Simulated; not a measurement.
Computed with an electronic-structure code, DFT PBE, scalar-relativistic, plane waves, PAW. Several structures of Rb₂Se₃I were relaxed, and the powder pattern of one of them was computed from 10° to 70° in 2θ (λ = 1.5406 Å; lines under 1 % are left out).

Cu Kα1 powder pattern (kinematic, no thermal factors).
```json
{"2θ (°)": "12.43", "relative intensity": "15"}
{"2θ (°)": "16.64", "relative intensity": "30"}
{"2θ (°)": "17.45", "relative intensity": "34"}
{"2θ (°)": "21.48", "relative intensity": "45"}
{"2θ (°)": "24.21", "relative intensity": "11"}
{"2θ (°)": "25.00", "relative intensity": "88"}
{"2θ (°)": "26.77", "relative intensity": "2"}
{"2θ (°)": "29.19", "relative intensity": "10"}
{"2θ (°)": "30.65", "relative intensity": "100"}
{"2θ (°)": "32.14", "relative intensity": "16"}
{"2θ (°)": "33.65", "relative intensity": "40"}
{"2θ (°)": "34.21", "relative intensity": "2"}
{"2θ (°)": "35.33", "relative intensity": "35"}
{"2θ (°)": "37.55", "relative intensity": "5"}
{"2θ (°)": "37.59", "relative intensity": "2"}
{"2θ (°)": "37.89", "relative intensity": "5"}
{"2θ (°)": "38.15", "relative intensity": "9"}
{"2θ (°)": "39.29", "relative intensity": "7"}
{"2θ (°)": "41.33", "relative intensity": "3"}
{"2θ (°)": "41.69", "relative intensity": "44"}
{"2θ (°)": "42.00", "relative intensity": "1"}
{"2θ (°)": "43.77", "relative intensity": "38"}
{"2θ (°)": "44.88", "relative intensity": "1"}
{"2θ (°)": "45.18", "relative intensity": "9"}
{"2θ (°)": "46.46", "relative intensity": "5"}
{"2θ (°)": "47.22", "relative intensity": "5"}
{"2θ (°)": "48.26", "relative intensity": "3"}
{"2θ (°)": "49.59", "relative intensity": "26"}
{"2θ (°)": "51.30", "relative intensity": "4"}
{"2θ (°)": "51.47", "relative intensity": "1"}
{"2θ (°)": "51.57", "relative intensity": "2"}
{"2θ (°)": "52.51", "relative intensity": "4"}
{"2θ (°)": "52.77", "relative intensity": "4"}
{"2θ (°)": "54.15", "relative intensity": "2"}
{"2θ (°)": "54.41", "relative intensity": "2"}
{"2θ (°)": "54.61", "relative intensity": "39"}
{"2θ (°)": "54.77", "relative intensity": "1"}
{"2θ (°)": "55.17", "relative intensity": "10"}
{"2θ (°)": "55.48", "relative intensity": "2"}
{"2θ (°)": "55.79", "relative intensity": "3"}
{"2θ (°)": "58.32", "relative intensity": "15"}
{"2θ (°)": "60.53", "relative intensity": "14"}
{"2θ (°)": "60.53", "relative intensity": "7"}
{"2θ (°)": "61.21", "relative intensity": "3"}
{"2θ (°)": "61.42", "relative intensity": "2"}
{"2θ (°)": "63.52", "relative intensity": "13"}
{"2θ (°)": "63.83", "relative intensity": "4"}
{"2θ (°)": "63.97", "relative intensity": "2"}
{"2θ (°)": "64.06", "relative intensity": "2"}
{"2θ (°)": "64.67", "relative intensity": "2"}
{"2θ (°)": "65.29", "relative intensity": "2"}
{"2θ (°)": "65.52", "relative intensity": "1"}
{"2θ (°)": "66.56", "relative intensity": "2"}
{"2θ (°)": "67.23", "relative intensity": "10"}
{"2θ (°)": "67.76", "relative intensity": "10"}
{"2θ (°)": "68.30", "relative intensity": "3"}
```

**Question.** Which structure gives it?
A.

Space group P6/mmm (No. 191). a = 5.477 Å, b = 5.477 Å, c = 11.774 Å, α = 90.00°, β = 90.00°, γ = 120.00°
```json
{"atom": "Rb", "site": "2e", "symmetry": "6mm", "x": "0.0000", "y": "0.0000", "z": "0.2844"}
{"atom": "Se", "site": "3g", "symmetry": "mmm", "x": "0.5000", "y": "0.0000", "z": "0.5000"}
{"atom": "I", "site": "1a", "symmetry": "6/mmm", "x": "0.0000", "y": "0.0000", "z": "0.0000"}
```

B.

Space group Cmmm (No. 65). a = 9.573 Å, b = 10.645 Å, c = 5.077 Å, α = 90.00°, β = 90.00°, γ = 90.00°
```
atom  site  symmetry       x       y       z
  Rb    4f     ..2/m  0.2500  0.2500  0.5000
  Se    4g       2mm  0.3768  0.0000  0.0000
  Se    2c       mmm  0.5000  0.0000  0.5000
   I    2d       mmm  0.0000  0.0000  0.5000
```

C.

Space group C2 (No. 5). a = 6.082 Å, b = 12.321 Å, c = 7.368 Å, α = 90.00°, β = 92.33°, γ = 90.00°
```json
{"atom": "Rb", "site": "2b", "symmetry": "2", "x": "0.5000", "y": "0.0212", "z": "0.5000"}
{"atom": "Rb", "site": "2a", "symmetry": "2", "x": "0.0000", "y": "0.1914", "z": "0.0000"}
{"atom": "Se", "site": "2b", "symmetry": "2", "x": "0.0000", "y": "0.2055", "z": "0.5000"}
{"atom": "Se", "site": "4c", "symmetry": "1", "x": "0.3486", "y": "0.2986", "z": "0.5986"}
{"atom": "I", "site": "2a", "symmetry": "2", "x": "0.5000", "y": "0.0044", "z": "0.0000"}
```

**Answer.** B. Its strongest line, at 2θ = 30.65°, has d = λ/(2 sin θ) = 2.914 Å and is the (2 2 1) reflection of the conventional Cmmm cell with a = 9.573 Å, b = 10.645 Å, c = 5.077 Å. The others have their strongest lines at 29.5° (A); 26.2° (C).

The cells needn't be stable.
